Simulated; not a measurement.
Computed with an electronic-structure code, DFT PBE, scalar-relativistic, plane waves, PAW. Settings: cutoff 420 eV, Γ-centred meshes spaced at most about 0.3 Å⁻¹, and about 0.25 Å⁻¹ or finer for metals (2π included), Gaussian smearing. No spin polarisation.

All energies are static (0 K, no zero-point motion).

Two relaxed structures of Zn2CdO3:

A. Space group I4/mmm (No. 139), tetragonal, a = 3.211 Å, c = 13.317 Å. Zn is surrounded by 1 O at 2.05 Å and 5 O at 2.27–2.28 Å; Cd is surrounded by 6 O at 2.27–2.33 Å; O on a site of symmetry 4/mmm has 4 Cd at 2.27 Å and 2 Zn at 2.28 Å; O on a site of symmetry 4mm has 1 Zn at 2.05 Å, 4 Zn at 2.27 Å and 1 Cd at 2.33 Å.

B. Space group P6_3mc (No. 186), hexagonal, a = 3.374 Å, c = 16.706 Å. Around Zn on its first site lie 4 O at 1.97–2.04 Å; Zn on its second site is surrounded by 4 O at 1.99–2.04 Å; Cd has 4 O at 2.17–2.23 Å; around O on its first site lie 1 Zn at 1.97 Å and 3 Cd at 2.17 Å; O on its second site has 4 Zn at 1.99–2.04 Å; 1 more site not described.

Problem. Which form is favoured at zero pressure, and by what margin per atom?

Solution. B is lower, by 128 meV/atom. A has Zn and Cd ordered on rock salt sites, space group I4/mmm (No. 139), 11.4 Å³/atom and no gap on its mesh; B has Zn and Cd ordered on wurtzite sites, space group P6_3mc (No. 186), 13.7 Å³/atom and a gap of 0.16 eV. Counting O atoms around Cd and Zn (those within 1.25 times the shortest such distance or 1.15 times the sum of covalent radii, 1.27 where that leaves under three; a plus sign parts nearer from farther groups), A has Zn 1+5, Cd 6 and B has Zn 4, Cd 4. The lower one is the more open, so pressure narrows the difference. Both come from invented guesses. The lowest form computed isn't among them: it has Zn and Cd ordered on zinc blende sites, space group I-4m2 (No. 119), 13.7 Å³/atom and lies 14 meV/atom below the best shown.

Kohn–Sham gaps at this level usually fall short of measured ones. The zero gap of I4/mmm may come from the functional, which often closes small gaps. Cells relaxed within their symmetry can be saddle points. Some candidate types were left out of the draw beforehand, so a known form may be missing.
